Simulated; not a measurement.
# HfTe2 (1T (CdI2) bulk type): from bands to localised orbitals, part 4 of 4

Aim: build maximally localised Wannier functions for HfTe2 (1T (CdI2) bulk type) from several sets of trial orbitals, and check spreads and centres, and how well the models interpolate the bands. Plan: PBE, anion s p, 6×6×4; PBE, anion s p, 6×6×2; PBE, anion p, 6×6×4; PBE, metal d and anion p, 6×6×4; PBE, metal d and anion p, disentangled, 6×6×4; PBE, metal d, 6×6×4; r2SCAN, anion s p, 6×6×4; r2SCAN, metal d and anion p, 6×6×4; r2SCAN, metal d and anion p, disentangled, 6×6×4 (level, trial orbitals, Wannier mesh).

Plane waves, PAW; no spin-orbit coupling unless a run is so named. The steps go on from the part before.

**8. r2SCAN, anion s p, 6×6×4**

Contents of input.yaml:

```yaml
crystal:
  lattice:
    - [3.974306541, 0.0, 0.0]
    - [-1.9871532705, 3.4418504269, 0.0]
    - [0.0, 0.0, 6.760078135]
  atoms:
    - { symbol: Hf, position: [0.0, 0.0, 0.0] }
    - { symbol: Te, position: [0.3333333333, 0.6666666667, 0.2580955092] }
    - { symbol: Te, position: [0.6666666667, 0.3333333333, 0.7419044908] }
kpoints:
  mp_grid: { grid: [6, 6, 4] }
  band_path:
    path:
      - [[0.0, 0.0, 0.0], [0.5, -2.491307554703e-17, 5.714278024149e-18], [0.3333333333333, 0.3333333333333, 3.809518682766e-18], [0.0, 0.0, 0.0], [-8.778724683281e-36, 6.462547730362e-38, 0.5], [0.5, -2.540764380647e-17, 0.5], [0.3333333333333, 0.3333333333333, 0.5], [-8.778724683281e-36, 6.462547730362e-38, 0.5]]
      - [[0.5, -2.540764380647e-17, 0.5], [0.5, -2.491307554703e-17, 5.714278024149e-18]]
      - [[0.3333333333333, 0.3333333333333, 0.5], [0.3333333333333, 0.3333333333333, 3.809518682766e-18]]
    npoints: 10
hamiltonian:
  xc: r2scan
scf:
  occupations: { method: fermi_dirac, width: 0.02 }
  n_extra_bands: 6
output:
  forces: false
  stress: false
  eigenvalues: true
  wannier:
    kmesh: [6, 6, 4]
    projections: [{ species: Te, l: s, shell: 5 }, { species: Te, l: p, shell: 5 }]
    minimise: true
    write_hr: true
    conv_tol: 1.0e-08
    max_iter: 3000
```

Launch:

```console
dft run input.yaml --threads 4 --pin off --max-ram 3686MiB --backend cpu --events-out ev --progress --plain --runs-dir out
```

The program printed (excerpt; [...] marks lines left out):

```text
Warning: RAYON_NUM_THREADS=4 ignored (pool sized by the plan → 4); use --threads N
scf.n_extra_bands = 6 over 29 filled bands (N_el = 58.0): the run solves 35 bands
[...]
Pseudopotentials: kind: paw
Pseudopotential: Hf, paw, valence charge 26, recommended cutoff 500 eV (meta_gga), Hf.paw
Pseudopotential: Te, paw, valence charge 16, recommended cutoff 500 eV (meta_gga), Te.paw
Functional definition: r2SCAN
[...]
Crystal: 3 atoms, lattice volume = 92.471 Å³
[...]
SCF converged after 7 iterations
Free energy (F): -29725.645764 eV
[...]
E sigma→0 (E₀):  -29725.644951 eV
Entropy (-TS):   -0.001627 eV (-0.542 meV/atom)
Fermi energy:    10.998274 eV
[...]
--- Band table (eV; the first three rows and the last of 24) ---
[...]
Wannier search: line search 1 of at most 3000: gauge-dependent spread (as the search counts it) 5.8477323 Å², largest recent change 9.9e-1 Å² and fall left 6.6e-2 Å² against conv_tol 1.0e-8 Å², 0 stops escaped
```

It took 7.6 s on 4 threads of Arm Neoverse V2, shared host; peak memory 0.62 GiB.

wannier.win names the bands that the functions span: 22-29 (counted from 1; 29 are filled by count, though the bands overlap).

The head of wannier.spreads.toml:

```toml
omega_i_ang2 = 17.212951987801944
omega_d_ang2 = 0.03445787702713073
omega_od_ang2 = 2.8560231015166755
omega_total_ang2 = 20.10343296634575
least_projectability = 0.6772214785333799
b_vectors_match_mmn = true
n_iter = 29
converged = true
rejected_fitted_steps = 0
```

The functions (centres in Å, on-site energies from the highest level of the last filled band):

| n | x | y | z | spread (Å²) | on-site (eV) | nearest atoms | distance (Å) |
| --- | --- | --- | --- | --- | --- | --- | --- |
| 1 | 0.000 | 2.295 | 2.180 | 2.411 | -5.585 | Te2 | 0.44 |
| 2 | 1.987 | 1.147 | 4.580 | 2.411 | -5.585 | Te3 | 0.44 |
| 3 | 0.590 | 2.635 | 1.206 | 2.547 | -5.078 | Te2 | 0.87 |
| 4 | -0.590 | 2.635 | 1.206 | 2.547 | -5.078 | Te2 | 0.87 |
| 5 | 0.000 | 1.614 | 1.206 | 2.547 | -5.078 | Te2 | 0.87 |
| 6 | 1.398 | 0.807 | 5.555 | 2.547 | -5.078 | Te3 | 0.87 |
| 7 | 2.577 | 0.807 | 5.555 | 2.547 | -5.078 | Te3 | 0.87 |
| 8 | 1.987 | 1.828 | 5.555 | 2.547 | -5.078 | Te3 | 0.87 |

Along the path each interpolated band stays within 0.01, 0.01, 0.03, 0.07, 0.07, 0.13, 0.13, 0.10 eV of the nearest computed level, from the lowest band up.

**9. r2SCAN, metal d and anion p, 6×6×4**

input.yaml, as its differences from that of step 8:

```diff
@@ -28,3 +28,3 @@
     kmesh: [6, 6, 4]
-    projections: [{ species: Te, l: s, shell: 5 }, { species: Te, l: p, shell: 5 }]
+    projections: [{ species: Hf, l: d, shell: 5 }, { species: Te, l: p, shell: 5 }]
     minimise: true
```

Launch:

```console
dft run input.yaml --threads 4 --pin off --max-ram 3686MiB --backend cpu --events-out ev --progress --plain --runs-dir out
```

The program printed (excerpt; [...] marks lines left out):

```text
Warning: RAYON_NUM_THREADS=4 ignored (pool sized by the plan → 4); use --threads N
scf.n_extra_bands = 6 over 29 filled bands (N_el = 58.0): the run solves 35 bands
[...]
[... 4 set-up lines as earlier in the session ...]
[...]
Crystal: 3 atoms, lattice volume = 92.471 Å³
Basis set: ecut = 500 eV, 2371 PW (Γ), exchange–correlation on 120×120×200 points (64 copies of the dense FFT grid, shifted against one another)
[...]
Free energy (F): -29725.645764 eV
[...]
E sigma→0 (E₀):  -29725.644951 eV
Entropy (-TS):   -0.001627 eV (-0.542 meV/atom)
Fermi energy:    10.998274 eV
[...]
--- Band table (eV; the first three rows and the last of 24) ---
[...]
Wannier search: line search 1 of at most 3000: gauge-dependent spread (as the search counts it) 2.4301493 Å², largest recent change 6.1e-1 Å² and fall left 1.4e-3 Å² against conv_tol 1.0e-8 Å², 0 stops escaped
WARN: <dir> 160 periodic images of 160 elements of H(R) lie 4.88e-4 to 1.95e-3 Å beyond their element's nearest image, near the 9.77e-4 Å window within which an element is shared among its images; whether they share it moves the interpolated H(k) by 2.0e-2 eV (Frobenius norm, root mean [...]
```

It took 12 s on 4 threads of Arm Neoverse V2, shared host; peak memory 0.7 GiB.

wannier.win names the bands that the functions span: combinations of 24-37 (counted from 1; 29 are filled by count, though the bands overlap). Combinations are drawn from entangled bands, so such a model needn't follow any one band.

The head of wannier.spreads.toml:

```toml
omega_i_ang2 = 30.553677446869976
omega_d_ang2 = 0.009598295542216759
omega_od_ang2 = 2.33387081224598
omega_total_ang2 = 32.89714655465817
least_projectability = 0.4039387601649354
b_vectors_match_mmn = true
n_iter = 59
converged = true
rejected_fitted_steps = 3
```

The functions (centres in Å, on-site energies from the highest level of the last filled band):

| n | x | y | z | spread (Å²) | on-site (eV) | nearest atoms | distance (Å) |
| --- | --- | --- | --- | --- | --- | --- | --- |
| 1 | 0.000 | 0.000 | 0.000 | 2.342 | 0.869 | Hf1 | 0.00 |
| 2 | 0.000 | 0.000 | 0.000 | 4.163 | 1.989 | Hf1 | 0.00 |
| 3 | 0.000 | 0.000 | 0.000 | 4.160 | 1.988 | Hf1 | 0.00 |
| 4 | 0.000 | 0.000 | 0.000 | 2.342 | 0.869 | Hf1 | 0.00 |
| 5 | 0.000 | 0.000 | 0.000 | 2.339 | 0.869 | Hf1 | 0.00 |
| 6 | 0.002 | 2.295 | 1.822 | 3.021 | -2.075 | Te2 | 0.08 |
| 7 | -0.025 | 2.324 | 1.671 | 2.878 | -2.046 | Te2 | 0.08 |
| 8 | 0.022 | 2.265 | 1.671 | 2.877 | -2.048 | Te2 | 0.08 |
| 9 | 1.988 | 1.145 | 4.938 | 3.021 | -2.075 | Te3 | 0.08 |
| 10 | 1.982 | 1.112 | 5.089 | 2.878 | -2.046 | Te3 | 0.08 |
| 11 | 1.992 | 1.186 | 5.089 | 2.876 | -2.048 | Te3 | 0.08 |

Along the path each interpolated band stays within 0.09, 0.05, 0.05, 0.03, 0.04, 0.05, 0.07, 0.06, 0.23, 0.17, 1.48 eV of the nearest computed level, from the lowest band up.

Misses of an eV or more mean that the model does not follow those bands.

**10. r2SCAN, metal d and anion p, disentangled, 6×6×4**

input.yaml, as its differences from that of step 9:

```diff
@@ -21,3 +21,3 @@
   occupations: { method: fermi_dirac, width: 0.02 }
-  n_extra_bands: 6
+  n_extra_bands: 11
 output:
@@ -33 +33,2 @@
     max_iter: 3000
+    disentanglement: { window: [1.11, 20.11], frozen_window: [5.11, 12.11] }
```

Launch:

```console
dft run input.yaml --threads 4 --pin off --max-ram 3686MiB --backend cpu --events-out ev --progress --plain --runs-dir out
```

The program printed:

```text
Warning: RAYON_NUM_THREADS=4 ignored (pool sized by the plan → 4); use --threads N
scf.n_extra_bands = 11 over 29 filled bands (N_el = 58.0): the run solves 40 bands
[... 5 set-up lines as earlier in the session ...]
  parameter k0 = 0.174
  parameter k1 = 0.065
  parameter a1 = 4.9479
  exchange = r2scan_x(k0 = k0, k1 = k1, a1 = a1)
  correlation = r2scan_c
Crystal: 3 atoms, lattice volume = 92.471 Å³
Basis set: ecut = 500 eV, 2371 PW (Γ), exchange–correlation on 120×120×200 points (64 copies of the dense FFT grid, shifted against one another)
Bands: 40, of which v1, the nominal top of the filled ones, is band 29 counted from 1 (28 counted from 0)
[... 2 set-up lines as earlier in the session ...]
k-points: 24 of 144
[... 3 set-up lines as earlier in the session ...]
PAW frozen core: Hf, regenerated for the run's functional (the file was generated under x = pbe(κ = 0.804, μ = 0.2195149727645171), c = pbe(β = 0.06672455060314922))
PAW frozen core: Te, regenerated for the run's functional (the file was generated under x = pbe(κ = 0.804, μ = 0.2195149727645171), c = pbe(β = 0.06672455060314922))
PAW one-centre angular grid: Hf, 974 points (default); XC on 160 Gauss nodes
PAW one-centre angular grid: Te, 590 points (default); XC on 160 Gauss nodes
[... 2 set-up lines as earlier in the session ...]
Functional: x = r2scan, c = r2scan; τ floored in thin density (d = 2e-4 eV/Å³)
SCF iter   1: F=—  HF=-29725.633989 eV  |F-HF|=—  |Δ(HF+E_count)|=         —  Δρ=5.41e-3  dr2=5.88e-2  dr2_τ=4.00e-2  ethr=1.77e-3  ⟨swp⟩=6.2  Hψ=3953  notcnv=0  defer=13
preconditioner: auto → LDOS  [insulator: Δε(μ)=0.058 eV  Ē_g=14.407 eV  σ=0.020 eV  W_gap=0.53  n_scr=22 (ndim 8)  ℏωp=21.2 eV  f_vac=0.064  D(μ)=1.03/eV (n_scr^D=2)  ε∞_Penn≈3.2  β→1.0]
SCF iter   2: F=—  HF=-29725.679052 eV  |F-HF|=—  |Δ(HF+E_count)|=   4.51e-2  Δρ=4.82e-3  dr2=3.62e-2  dr2_τ=1.88e-3  ethr=1.01e-4  ⟨swp⟩=3.0  Hψ=2137  notcnv=0  defer=108
SCF iter   3: F=—  HF=-29725.647129 eV  |F-HF|=—  |Δ(HF+E_count)|=   3.19e-2  Δρ=1.51e-3  dr2=1.77e-3  dr2_τ=3.92e-4  ethr=6.24e-5  ⟨swp⟩=3.0  Hψ=1828  notcnv=0  defer=108
SCF iter   4: F=—  HF=-29725.645786 eV  |F-HF|=—  |Δ(HF+E_count)|=   1.34e-3  Δρ=3.51e-4  dr2=3.03e-4  dr2_τ=1.20e-5  ethr=3.05e-6  ⟨swp⟩=2.0  Hψ=1704  notcnv=0  defer=108
SCF iter   5: F=—  HF=-29725.645763 eV  |F-HF|=—  |Δ(HF+E_count)|=   2.36e-5  Δρ=8.88e-5  dr2=2.59e-5  dr2_τ=1.22e-6  ethr=5.22e-7  ⟨swp⟩=2.0  Hψ=966  notcnv=0  defer=108
SCF iter   6: F=—  HF=-29725.645764 eV  |F-HF|=—  |Δ(HF+E_count)|=   1.75e-6  Δρ=2.47e-5  dr2=5.08e-7  dr2_τ=5.78e-8  ethr=4.47e-8  ⟨swp⟩=2.0  Hψ=1331  notcnv=0  defer=108
SCF iter   7: F=-29725.645764 eV  HF=-29725.645764 eV  |F-HF|=8.56e-9  |Δ(HF+E_count)|=   9.82e-8  Δρ=7.24e-6  dr2=6.17e-8  dr2_τ=1.86e-9  ethr=1.72e-10  ⟨swp⟩=9.1  Hψ=3850  notcnv=0
SCF 1 converged in 7 iterations: F = -29725.645764 eV  dr2 = 6.17e-8
NSCF: frozen V_eff on 93 k-points
NSCF: frozen V_eff on 27 k-points
the Wannier pass solved 27 of the 144 points of its mesh, and has the states at the others by symmetry: states obtained by the crystal's operations at points that were solved too leave a residual of 1.05e-12 eV (read by the count's bands and the next), within 1.11e-5 eV
NSCF: frozen V_eff on 27 k-points
the Wannier pass solved 27 of the 144 points of its mesh, and has the states at the others by symmetry: states obtained by the crystal's operations at points that were solved too leave a residual of 1.09e-12 eV (read by the count's bands and the next), within 1.11e-5 eV
SCF converged after 7 iterations
Free energy (F): -29725.645764 eV
Harris-Foulkes:  -29725.645764 eV  (|F-HF|=8.56e-9)
Internal energy: -29725.644137 eV  (E = F + TS)
E sigma→0 (E₀):  -29725.644951 eV
Entropy (-TS):   -0.001627 eV (-0.542 meV/atom)
Fermi energy:    10.998271 eV
--- Per-component energies (eV) ---
  E_band       = -707.506636
  E_kinetic    = 781.871622
  E_local      = -10092.261173  (includes V_loc(G=0)·N_el)
  E_nonlocal   = -1869.133793
  E_hartree    = 5159.430294
  E_xc         = -513.342182
  E_vxc        = -515.480439  (∫ρ·V_xc dr)
  E_paw        = -16324.053894  (= ΣΔE_a)
  E_vpaw       = 640.909370  (= ΣTr[D̂ρ^β])
  E_aug_tail   = -0.000072  (compensation charges beyond the density's cutoff)
  E_vtau       = 27.722999  (kinetic-family band-sum trace: ∫τ·v_τ [+ j·A + Jᵃ·Aᵃ] dr)
  E_ewald      = -6869.046172
  E_core_change = 0.891233  (= ΣΔE_core)
  E_smearing   = -0.001627  (= −TS)
  E_closure    = 0.000000  (closes the sum)
  Σ components = -29725.645764   (vs F -29725.645764, Δ=0.00e0)
--- Band table (eV; the first three rows and the last of 24) ---
  k-point 0: bands = ["-54.0084", "-26.4153", "-26.4153", "-26.4114", "-26.4114", "-26.3925", "-26.3925", "-26.3912", "-26.3912", "-26.3851", "-26.3837", "-21.9634", "-21.9474", "-21.9474", "-2.4674", "-2.4467", "-2.4416", "-2.4333", "-2.4333", "-2.4285", "-2.4285", "-1.8612", "-0.3272", "5.4672", "8.4344", "8.4344", "10.8140", "11.1084", "11.1084", "11.8753", "11.8753", "11.8783", "14.8844", "14.8844", "15.6578", "15.9325", "18.5191", "18.5191", "20.7553", "21.1662"]
  k-point 1: bands = ["-54.0084", "-26.4161", "-26.4161", "-26.4106", "-26.4106", "-26.3925", "-26.3925", "-26.3912", "-26.3912", "-26.3849", "-26.3839", "-21.9634", "-21.9474", "-21.9474", "-2.4685", "-2.4473", "-2.4416", "-2.4333", "-2.4333", "-2.4285", "-2.4285", "-1.7346", "-0.5592", "6.0090", "8.4643", "8.4643", "9.5824", "10.9957", "10.9957", "11.8648", "11.8648", "12.3187", "15.1188", "15.1188", "15.7917", "16.8511", "18.5569", "18.5569", "19.6525", "20.5148"]
  k-point 2: bands = ["-54.0084", "-26.4167", "-26.4167", "-26.4100", "-26.4100", "-26.3924", "-26.3924", "-26.3912", "-26.3912", "-26.3844", "-26.3844", "-21.9634", "-21.9474", "-21.9474", "-2.4694", "-2.4477", "-2.4416", "-2.4333", "-2.4333", "-2.4285", "-2.4285", "-1.5441", "-0.8469", "6.9117", "8.3144", "8.4958", "8.4958", "10.8882", "10.8882", "11.8534", "11.8534", "12.4758", "15.3745", "15.3745", "15.9908", "17.8445", "18.5104", "18.5104", "19.4673", "19.6518"]
  k-point 23: bands = ["-54.0066", "-26.4166", "-26.4115", "-26.4115", "-26.4080", "-26.3923", "-26.3923", "-26.3910", "-26.3910", "-26.3809", "-26.3809", "-21.9986", "-21.9986", "-21.9363", "-2.4526", "-2.4524", "-2.4391", "-2.4391", "-2.4330", "-2.4330", "-2.4271", "-0.0926", "-0.0926", "6.5317", "6.7449", "6.7449", "7.7761", "8.6824", "8.6824", "12.5954", "12.8515", "12.8515", "15.3506", "15.3506", "17.3956", "17.5436", "17.5436", "17.5445", "20.4690", "21.0482"]
Wannier search: line search 1 of at most 3000: gauge-dependent spread (as the search counts it) 1.6119794 Å², largest recent change 5.6e-1 Å² and fall left 4.2e-4 Å² against conv_tol 1.0e-8 Å², 0 stops escaped
Wannier search: line search 100 of at most 3000: gauge-dependent spread (as the search counts it) 1.5939290 Å², largest recent change 6.4e-8 Å² and fall left 1.9e-9 Å² against conv_tol 1.0e-8 Å², 2 stops escaped
WARN: <dir> 136 periodic images of 136 elements of H(R) lie 4.88e-4 to 1.95e-3 Å beyond their element's nearest image, near the 9.77e-4 Å window within which an element is shared among its images; whether they share it moves the interpolated H(k) by 2.0e-3 eV (Frobenius norm, root mean square over the Brillouin zone); at the model's own mesh points H(k) does not change
```

Wall time 15 s (4 threads of Arm Neoverse V2, shared host); peak memory 0.74 GiB.

The windows are typed on the program's own energy scale, on which the last band filled by count tops at 11.11 eV (the bands overlap, so it is not filled everywhere).

The head of wannier.spreads.toml:

```toml
omega_i_ang2 = 26.011479343429748
omega_d_ang2 = 0.011532439291738607
omega_od_ang2 = 1.5823963691582008
omega_total_ang2 = 27.605408151879686
least_projectability = 0.42715849599594347
b_vectors_match_mmn = true
n_iter = 111
converged = true
rejected_fitted_steps = 0
dis_converged = true
dis_n_iter = 142
dis_n_moved = 0
dis_level_miss = 0.0020258749965425733
```

The functions (centres in Å, on-site energies from the highest level of the last filled band):

| n | x | y | z | spread (Å²) | on-site (eV) | nearest atoms | distance (Å) |
| --- | --- | --- | --- | --- | --- | --- | --- |
| 1 | 0.000 | 0.000 | 0.000 | 2.175 | 0.920 | Hf1 | 0.00 |
| 2 | 0.000 | 0.000 | 0.000 | 2.491 | 2.090 | Hf1 | 0.00 |
| 3 | 0.000 | 0.000 | 0.000 | 2.491 | 2.091 | Hf1 | 0.00 |
| 4 | 0.000 | 0.000 | 0.000 | 2.176 | 0.920 | Hf1 | 0.00 |
| 5 | 0.000 | 0.000 | 0.000 | 2.172 | 0.907 | Hf1 | 0.00 |
| 6 | 0.000 | 2.295 | 1.789 | 2.732 | -2.111 | Te2 | 0.04 |
| 7 | -0.005 | 2.335 | 1.648 | 2.659 | -2.047 | Te2 | 0.11 |
| 8 | 0.005 | 2.253 | 1.648 | 2.660 | -2.046 | Te2 | 0.11 |
| 9 | 1.987 | 1.147 | 4.971 | 2.732 | -2.111 | Te3 | 0.04 |
| 10 | 2.023 | 1.125 | 5.112 | 2.660 | -2.046 | Te3 | 0.11 |
| 11 | 1.953 | 1.169 | 5.112 | 2.659 | -2.047 | Te3 | 0.11 |

Along the path each interpolated band stays within 0.01, 0.01, 0.02, 0.03, 0.02, 0.01, 0.10, 0.07, 0.23, 0.27, 0.63 eV of the nearest computed level, from the lowest band up; bands outside the frozen window needn't match, and between the mesh's points a coarse mesh lets the others stray too.

**11. Comparison**

| run | functions | total spread (Å²) | invariant part (Å²) | mean spread (Å²) | largest miss of a band (eV) | time |
| --- | --- | --- | --- | --- | --- | --- |
| PBE, anion s p, 6×6×4 | 8 | 20.934 | 17.942 | 2.617 | 0.15 | 3.7 s |
| PBE, anion s p, 6×6×2 | 8 | 19.989 | 16.948 | 2.499 | 0.28 | 3.3 s |
| PBE, anion p, 6×6×4 | 6 | 21.580 | 20.618 | 3.597 | 0.15 | 3.8 s |
| PBE, metal d and anion p, 6×6×4 | 11 | 34.092 | 31.588 | 3.099 | 1.63 | 6.2 s |
| PBE, metal d and anion p, disentangled, 6×6×4 | 11 | 28.186 | 26.525 | 2.562 | 0.63 | 8.4 s |
| PBE, metal d, 6×6×4 | 5 | 26.445 | 25.859 | 5.289 | 1.49 | 5.3 s |
| r2SCAN, anion s p, 6×6×4 | 8 | 20.103 | 17.213 | 2.513 | 0.13 | 7.6 s |
| r2SCAN, metal d and anion p, 6×6×4 | 11 | 32.897 | 30.554 | 2.991 | 1.48 | 12 s |
| r2SCAN, metal d and anion p, disentangled, 6×6×4 | 11 | 27.605 | 26.011 | 2.510 | 0.63 | 15 s |

**12. What came out**

What follows sums up all 4 parts.

```
                                                      quantity                                 value
                           total spread, PBE, anion s p, 6×6×4             20.93 Å² over 8 functions
                           total spread, PBE, anion s p, 6×6×2             19.99 Å² over 8 functions
                             total spread, PBE, anion p, 6×6×4             21.58 Å² over 6 functions
                 total spread, PBE, metal d and anion p, 6×6×4            34.09 Å² over 11 functions
   total spread, PBE, metal d and anion p, disentangled, 6×6×4            28.19 Å² over 11 functions
                             total spread, PBE, metal d, 6×6×4             26.45 Å² over 5 functions
                        total spread, r2SCAN, anion s p, 6×6×4             20.10 Å² over 8 functions
              total spread, r2SCAN, metal d and anion p, 6×6×4            32.90 Å² over 11 functions
total spread, r2SCAN, metal d and anion p, disentangled, 6×6×4            27.61 Å² over 11 functions
                                      centres of the first set  0.43 to 0.86 Å from the nearest atom
```

**Reading.** With PBE, anion s p, 6×6×4 the 8 functions move off the atoms, with a mean spread of 2.62 Å²; 86 % of the total is gauge invariant. On one set and mesh the functional gives 20.93 (PBE), 20.10 (r2SCAN) Å². The disentangled models miss some band by up to 0.6 eV, which may lie outside their frozen windows.
